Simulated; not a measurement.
**NiO, rocksalt type: one geometry, two states**

Aim: solve NiO, rocksalt type (a borrowed structure type, volume estimated) from each of its saved states, at one geometry and mesh, and see which is lowest and how they differ.

All numbers below are computed with an electronic-structure code (DFT, PBE, plane waves, PAW).

## (1) The system as given

Symmetry: Fm-3m, No. 225, cubic system. Conventional cell: a = 4.182 Å, b = 4.182 Å, c = 4.182 Å, α = 90.00°, β = 90.00°, γ = 90.00°. Around Ni (site symmetry m-3m) lie 6 O at 2.09 Å. Around O (site symmetry m-3m) lie 6 Ni at 2.09 Å.

Its coordinates follow in the input file.

The states: A, Ni1 up, Ni2 down (collinear spin); B, Ni1 up, Ni2 up (collinear spin). Each run reads its own saved solution as saved_state.

## (2) State A: the run

input.yaml

```yaml
crystal:
  lattice:
    - [4.18249684, 2.09124842, 2.09124842]
    - [2.09124842, 4.18249684, 2.09124842]
    - [2.09124842, 2.09124842, 4.18249684]
  atoms:
    - { symbol: Ni, position: [0.0, 0.0, 0.0], spin: 2.0 }
    - { symbol: Ni, position: [0.5, 0.5, 0.5], spin: -2.0 }
    - { symbol: O, position: [0.25, 0.25, 0.25] }
    - { symbol: O, position: [0.75, 0.75, 0.75] }
kpoints:
  mp_grid: { grid: [7, 7, 7], shift: [0, 0, 0] }
  band_path:
    path:
      - [0.0, 0.0, 0.0]
      - [0.5, 1.0, 0.5]
      - [0.875, 1.25, 0.875]
      - [1.125, 1.125, 0.75]
      - [0.0, 0.0, 0.0]
      - [1.0, 1.0, 1.0]
      - [1.0, 1.25, 0.75]
      - [0.5, 1.0, 0.5]
    npoints: 8
magnetization:
  spin_polarized: true
scf:
  occupations: { method: gaussian, width: 0.0167 }
  lower_state_search: "off"
  max_iter: 200
hamiltonian:
  pseudopotentials: { kind: paw }
  xc: pbe
basis:
  ecutwfc: 420
  fft_grid_basis: typed
output:
  forces: true
  stress: true
  eigenvalues: true
  bader: true
  populations: true
  elf: true
  write_potential: true
  volumetric_format: npy
  dos:
    e_range: [-12, 8]
    de: 0.05
    projected: { site_lists: { Ni: [Ni], O: [O] } }
checkpoint:
  read: saved_state
```

The program printed:

```text
Warning: checkpoint.read: basis.xc_grid differs: saved 1, current 2 (points along each axis for each point of the dense box; where the key is left out runs that use forces, runs that use the stress, dielectric runs by a finite field, finite-displacement phonons, runs of phonons.displacement_patterns under a GGA or a meta-GGA, phonons by method: dfpt, dielectric runs by the response, runs on support functions, runs on PAW files under a meta-GGA or a hybrid on one, runs at kind: all_electron or under a hybrid on a GGA, runs under a text's formulas of a gradient, and runs on PAW files that evaluate rPW86 or Becke's exchange or LYP's correlation can take a finer level, which can go by the root key accuracy; a number is taken as typed: the saved number, typed, holds this deck to the state's level, where the deck is accepted there); the SCF iterates at this deck's level from the saved density; a trajectory continued from that state goes on on another energy surface; basis.xc_grid: 1, typed and accepted, keeps it on the saved one
Warning: RAYON_NUM_THREADS=1 ignored (pool sized by the plan → 1); use --threads N
Engine: dft, aarch64-unknown-linux-gnu
Pseudopotentials: kind: paw
Pseudopotential: Ni, paw, valence charge 18, recommended cutoff 420 eV (normal), Ni.paw
Pseudopotential: O, paw, valence charge 6, recommended cutoff 420 eV (normal), O.paw
Functional definition: PBE
  parameter kappa = 0.804
  parameter beta = 0.06672455060314922
  exchange = pbe_x(kappa = kappa, mu = beta*pi^2/3)
  correlation = pbe_c(beta = beta)
Crystal: 4 atoms, lattice volume = 36.583 Å³
Basis set: ecut = 420 eV, 707 PW (Γ), exchange–correlation on 72×72×72 points (8 copies of the dense FFT grid, shifted against one another)
Bands: 32, of which v1, the nominal top of the filled ones, is band 24 counted from 1 (23 counted from 0)
Symmetry: 12 space group operations
Space group: R-3m (ITA 166), of the structure as read, at distance tolerance 3.3e-5 Å
Magnetic group: BNS 166.102 (UNI 1332), of the structure as read, at distance tolerance 3.3e-5 Å
k-points: 44 of 343
Non-local potential: Ni, projectors of the file, l = 0: 3, l = 1: 2, l = 2: 3, l = 3: 1
Non-local potential: O, projectors of the file, l = 0: 2, l = 1: 2, l = 2: 1
PAW form: soft (Blöchl's): semilocal exchange-correlation on the pseudo side does not see the compensation charge
PAW one-centre angular grid: Ni, 590 points (default); XC on 64 Gauss nodes
PAW one-centre angular grid: O, 110 points (default); XC on 64 Gauss nodes
Initial density: read from a saved state, or passed on in memory by an earlier SCF of this step, an earlier step, the calling program or the single point that the run made first
Starting moments: Σ|m| = 4 μB on 2 of 4 sites; this step starts from the density that it was given
Initial wavefunctions: pseudopotential atomic-orbital guess
Functional: x = pbe(κ = 0.804, μ = 0.2195149727645171), c = pbe(β = 0.06672455060314922)
the translation (0.5, 0.5, 0.5) carries every atom to within crystal.symmetry.tolerance of an atom of its element with the starting moment reversed, but both spin channels are solved: the run starts from a saved state that isn't shown to keep it, or this solve from the single point that its walk made first
iter 1 solved again at ethr=8.15e-5 eV; its pass at ethr=3.10e-3 eV (dr2=3.91e-2 eV) is discarded
SCF iter   1: F=—  HF=-12810.803219 eV  |F-HF|=—  |Δ(HF+E_count)|=         —  Δρ=3.17e-2 (↑3.17e-2 ↓3.17e-2)  dr2=3.88e-2  dr2_m=2.01e-1  M=0.000 μB ∫|m|=3.048 μB  β_m=1.00  ethr=8.15e-5  ⟨swp⟩=2.2  Hψ=14144  notcnv=0
preconditioner: auto → none  [insulator: Δε(μ)=1.140 eV  Ē_g=13.023 eV  σ=0.017 eV  W_gap=1.00  n_scr=16 (ndim 8)  ℏωp=34.7 eV  f_vac=0.010  D(μ)=0.00/eV (n_scr^D=0)  ε∞_Penn≈8.1]
SCF iter   2: F=—  HF=-12811.583318 eV  |F-HF|=—  |Δ(HF+E_count)|=   7.80e-1  Δρ=1.39e-2 (↑1.39e-2 ↓1.39e-2)  dr2=1.66e-2  dr2_m=6.99e-4  M=0.000 μB ∫|m|=3.021 μB  β_m=0.30  ethr=8.09e-5  ⟨swp⟩=3.1  Hψ=6341  notcnv=0
SCF iter   3: F=—  HF=-12811.799973 eV  |F-HF|=—  |Δ(HF+E_count)|=   2.17e-1  Δρ=6.46e-3 (↑6.46e-3 ↓6.46e-3)  dr2=6.05e-3  dr2_m=1.13e-4  M=0.000 μB ∫|m|=3.034 μB  β_m=1.00  ethr=3.47e-5  ⟨swp⟩=2.9  Hψ=4898  notcnv=0
SCF iter   4: F=—  HF=-12811.858862 eV  |F-HF|=—  |Δ(HF+E_count)|=   5.89e-2  Δρ=2.45e-3 (↑2.45e-3 ↓2.45e-3)  dr2=9.08e-4  dr2_m=2.16e-4  M=0.000 μB ∫|m|=3.021 μB  β_m=0.30  ethr=1.26e-5  ⟨swp⟩=2.1  Hψ=4762  notcnv=0
SCF iter   5: F=—  HF=-12811.870872 eV  |F-HF|=—  |Δ(HF+E_count)|=   1.20e-2  Δρ=4.60e-4 (↑4.60e-4 ↓4.60e-4)  dr2=3.57e-5  dr2_m=4.04e-5  M=0.000 μB ∫|m|=3.023 μB  β_m=0.30  ethr=1.89e-6  ⟨swp⟩=2.0  Hψ=4928  notcnv=0
SCF iter   6: F=—  HF=-12811.879924 eV  |F-HF|=—  |Δ(HF+E_count)|=   9.05e-3  Δρ=3.22e-4 (↑3.22e-4 ↓3.20e-4)  dr2=3.67e-5  dr2_m=1.96e-5  M=0.000 μB ∫|m|=3.023 μB  β_m=0.30  ethr=7.45e-8  ⟨swp⟩=2.0  Hψ=5447  notcnv=0
Mixer restart at iter 6: flushing history
spin-set hold released at iteration 6 (site moments contracting): the magnetisation degrees of freedom join the quasi-Newton model from the next iteration; the mixer history was flushed
SCF iter   7: F=—  HF=-12811.879934 eV  |F-HF|=—  |Δ(HF+E_count)|=   9.81e-6  Δρ=2.73e-4 (↑2.68e-4 ↓2.73e-4)  dr2=1.17e-5  dr2_m=2.03e-5  M=0.000 μB ∫|m|=3.022 μB  β_m=0.38  ethr=7.45e-8  ⟨swp⟩=2.0  Hψ=3520  notcnv=0
SCF iter   8: F=—  HF=-12811.879942 eV  |F-HF|=—  |Δ(HF+E_count)|=   8.14e-6  Δρ=1.57e-4 (↑1.57e-4 ↓1.50e-4)  dr2=6.82e-6  dr2_m=5.12e-6  M=0.000 μB ∫|m|=3.023 μB  β_m=0.48  ethr=2.43e-8  ⟨swp⟩=2.0  Hψ=3948  notcnv=0
SCF iter   9: F=—  HF=-12811.879949 eV  |F-HF|=—  |Δ(HF+E_count)|=   6.64e-6  Δρ=1.04e-4 (↑4.43e-5 ↓1.04e-4)  dr2=3.00e-6  dr2_m=1.39e-6  M=0.000 μB ∫|m|=3.022 μB  β_m=0.45  ethr=1.42e-8  ⟨swp⟩=2.1  Hψ=3972  notcnv=0
SCF iter  10: F=—  HF=-12811.879950 eV  |F-HF|=—  |Δ(HF+E_count)|=   8.52e-7  Δρ=1.09e-4 (↑1.09e-4 ↓6.67e-5)  dr2=9.72e-6  dr2_m=3.25e-7  M=0.000 μB ∫|m|=3.022 μB  β_m=0.30  ethr=6.25e-9  ⟨swp⟩=2.0  Hψ=3809  notcnv=0
iter 11 met the thresholds in force, and the SCF goes on: an eigenvalue changes by 0.99 meV, over its tolerance of 0.50 meV (output.eigenvalues, Limitations)
SCF iter  11: F=-12811.879949 eV  HF=-12811.879949 eV  |F-HF|=7.17e-8  |Δ(HF+E_count)|=   1.01e-6  Δρ=1.42e-5 (↑1.01e-5 ↓1.42e-5)  dr2=7.29e-8  dr2_m=2.64e-8  M=0.000 μB ∫|m|=3.022 μB  β_m=0.60  ethr=2.08e-10  ⟨swp⟩=6.2  Hψ=16938  notcnv=0
SCF iter  12: F=-12811.879949 eV  HF=-12811.879949 eV  |F-HF|=1.04e-9  |Δ(HF+E_count)|=   9.29e-8  Δρ=1.19e-6 (↑1.09e-6 ↓1.19e-6)  dr2=3.81e-10  dr2_m=2.01e-10  M=0.000 μB ∫|m|=3.022 μB  ethr=1.52e-10  ⟨swp⟩=5.0  Hψ=15214  notcnv=0
SCF 1 converged in 12 iterations: F = -12811.879949 eV  dr2 = 3.81e-10
NSCF: frozen V_eff on 57 k-points
the translation (0.5, 0.5, 0.5) carries every atom to within crystal.symmetry.tolerance of an atom of its element with the starting moment reversed, but both spin channels are solved: the SCF whose density it solves on was not solved under it
SCF converged after 12 iterations
an eigenvalue changed by more than its tolerance at an iteration that met the thresholds in force, so the SCF went on 1 time: the last check found none over its tolerance
Magnetization: 0.0000 μB (24.0000 up, 24.0000 down)
Absolute magnetization: 3.0204 μB (∫|ρ↑−ρ↓|, with the PAW one-centre terms)
Spin contamination: 1.5142 ħ² per cell (⟨S²⟩ above its minimum at these occupations)
Per-site moments (μB) at R_I (Å): [(1.3661231476710913, 0.86263997325), (-1.366123445099269, 0.8626399732499997), (1.3821857532388125e-7, 0.86263997325), (1.3821857527166458e-7, 0.8626399732499997)]
Free energy (F): -12811.879949 eV
Harris-Foulkes:  -12811.879949 eV  (|F-HF|=1.04e-9)
Internal energy: -12811.879949 eV  (E = F + TS)
E sigma→0 (E₀):  -12811.879949 eV
Fermi energy:    14.313137 eV
--- Per-component energies (eV) ---
  E_band       = -656.620070
  E_kinetic    = 904.108132
  E_local      = -8013.978354  (includes V_loc(G=0)·N_el)
  E_nonlocal   = 1385.509904
  E_hartree    = 3302.287085
  E_xc         = -312.080495
  E_vxc        = -400.328043  (∫ρ·V_xc dr)
  E_paw        = -3584.777357  (= ΣΔE_a)
  E_vpaw       = -1136.510934  (= ΣTr[D̂ρ^β])
  E_aug_tail   = 0.005606  (compensation charges beyond the density's cutoff)
  E_ewald      = -6492.954470
  E_smearing   = -0.000000  (= −TS)
  E_closure    = -0.000000  (closes the sum)
  Σ components = -12811.879949   (vs F -12811.879949, Δ=0.00e0)
--- Forces (eV/Å), atoms counted from 1 ---
  atom   1  Ni    -0.00000000     0.00000000    -0.00000000
  atom   2  Ni     0.00000000     0.00000000     0.00000000
  atom   3  O     -0.00000088    -0.00000088    -0.00000088
  atom   4  O      0.00000088     0.00000088     0.00000088
  max |Σ_I F_I| component: 0.00e0 eV/Å
--- Stress (GPa, compression-positive) ---
        1.376012      -0.264481      -0.264481
       -0.264481       1.376012      -0.264481
       -0.264481      -0.264481       1.376012
  P = ⅓ Tr σ = 1.3760 GPa (13.760 kbar)
--- Band table (eV; the first three rows and the last of 88) ---
  k-point 0 ↑: bands = ["-89.9440", "-88.1666", "-50.3475", "-50.3229", "-50.3229", "-48.6104", "-48.5933", "-48.5933", "-5.8644", "-4.4745", "6.2736", "8.8705", "8.8705", "11.5062", "11.5062", "11.5127", "11.9790", "11.9790", "12.0713", "12.3059", "12.3059", "13.2458", "13.2458", "13.5130", "15.8916", "15.8916", "15.9510", "19.9622", "24.4430", "28.4401", "28.4401", "32.0545"]
  k-point 1 ↑: bands = ["-89.9437", "-88.1662", "-50.3469", "-50.3272", "-50.3240", "-48.6098", "-48.5981", "-48.5945", "-5.6568", "-4.4415", "6.6236", "8.7451", "8.9260", "9.9012", "10.7709", "10.8293", "12.0070", "12.3583", "12.4015", "12.5544", "12.9131", "13.3455", "13.3618", "13.5175", "15.3244", "15.7691", "17.2200", "21.1136", "24.1664", "26.9865", "28.9312", "29.4932"]
  k-point 2 ↑: bands = ["-89.9429", "-88.1654", "-50.3455", "-50.3367", "-50.3264", "-48.6088", "-48.6084", "-48.5972", "-5.1439", "-4.3671", "7.4186", "8.1444", "8.3702", "9.0349", "9.8098", "10.1315", "11.9385", "12.5029", "12.6621", "12.9452", "12.9944", "13.2220", "13.6175", "13.6298", "15.1520", "15.5326", "19.4588", "23.1145", "23.5463", "25.1849", "26.9065", "28.7807"]
  k-point 43 ↓: bands = ["-89.9437", "-88.1662", "-50.3468", "-50.3272", "-50.3240", "-48.6099", "-48.5981", "-48.5946", "-5.1440", "-5.0440", "7.9145", "8.1837", "9.2562", "9.6901", "9.8362", "10.1823", "11.9356", "12.2369", "12.7141", "12.8074", "12.9293", "13.2649", "13.5206", "13.5414", "15.0140", "15.6120", "19.4557", "19.6112", "26.4057", "26.9068", "28.0286", "28.7816"]
--- Löwdin populations: 4 sites ---
  site symbol       q [e]    m [muB]
     0     Ni     16.9632     1.3390
     1     Ni     16.9632    -1.3390
     2      O      6.9280     0.0000
     3      O      6.9280     0.0000
  spilling = 0.004531 (of n_electrons = 48.000000)
--- Bader charges: 4 sites ---
  site symbol  charge [e]  shift [e]    m [muB]
     0     Ni      1.1292     0.0036     1.3727
     1     Ni      1.1292     0.0036    -1.3727
     2      O     -1.1292     0.0036     0.0000
     3      O     -1.1292     0.0036     0.0000
  estimated error of the sums over rays = 3.8e-4 e
```

It took 36 s on 1 thread of an Arm CPU, shared host; peak memory 0.4 GiB.

## (3) What state A looks like

States per cell by energy window, from dos.tsv and pdos.tsv (tetrahedra; eV from the Fermi level):

```csv
from,to,total,up,down,Ni d,O p
-8.0,-7.0,1.36,0.68,0.68,0.21,0.91
-7.0,-6.0,2.34,1.17,1.17,0.34,1.71
-6.0,-5.0,4.72,2.36,2.36,1.61,2.98
-5.0,-4.0,3.14,1.57,1.57,0.82,2.25
-4.0,-3.0,0.44,0.22,0.22,0.12,0.31
-3.0,-2.0,2.07,1.03,1.03,1.90,0.14
-2.0,-1.0,8.48,4.24,4.24,7.29,1.01
-1.0,0.0,5.43,2.72,2.72,4.54,0.82
0.0,1.0,1.11,0.55,0.55,0.85,0.18
1.0,2.0,2.90,1.45,1.45,2.07,0.74
2.0,3.0,0.04,0.02,0.02,0.00,0.01
3.0,4.0,0.12,0.06,0.06,0.00,0.02
```

On the mesh the valence top lies at -0.54 eV and the conduction bottom at 0.54 eV on this scale.

By element, from the tables in the log (a charge is positive for electrons lost): Löwdin charges also hold the electrons that the projection spills.

```
element  atoms  Bader charge (e)  Bader volume (Å³)  Löwdin charge (e)  Bader moment, size (μB)
     Ni      2             +1.13                8.7              +1.04                     1.37
      O      2             -1.13                9.6              -0.93                     0.00
```

The Löwdin projection spills 0.5 % of the electrons and depends on the orbitals chosen; where it disagrees with Bader's partition, neither is an observable.

The main site moments: Ni1 up, Ni2 down.

(Part 1 of 2 ends here.)
